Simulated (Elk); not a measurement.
# A metal with nuclear charge 39.52 (Y–Zr)

Fractional nuclear charges stand for the mean of neighbouring elements (the virtual-crystal approximation); no such atom exists.

Elk 11.2.3 (with local patches), all-electron APW+lo, LDA, scalar-relativistic bands, R·Kmax = 7.5, lmax = 8, energies extrapolated to zero smearing, Fermi–Dirac smearing of 0.082 eV, spheres of 2.60 bohr, meshes bcc 14×14×14, fcc 14×14×14, hcp 13×13×7; all structures at 29.38 Å³/atom, hcp at c/a = 1.62. For eight real non-magnetic metals such differences agreed with a second LAPW code within 2 meV/atom on the same meshes, but the meshes themselves leave up to 10 meV/atom. N(EF) comes from the interpolated density of states. The volume was set, not relaxed.

(1) Which structure is lowest at this volume?

Answers

(1) hcp, 42 meV/atom below fcc:

| structure | E − E(bcc, no spin) (meV/atom) | N(EF), interpolated DOS (states/eV/atom) |
| --- | --- | --- |
| bcc | 0.0 | 2.67 |
| fcc | -131.7 | 1.70 |
| hcp | -173.4 | 1.50 |

Cost: 3 timed runs behind this took 18 to 42 s of wall time each, on one thread of Arm Neoverse N1. Launch command: `OMP_NUM_THREADS=1 elk`. The hosts were shared with other jobs, which can slow a run.
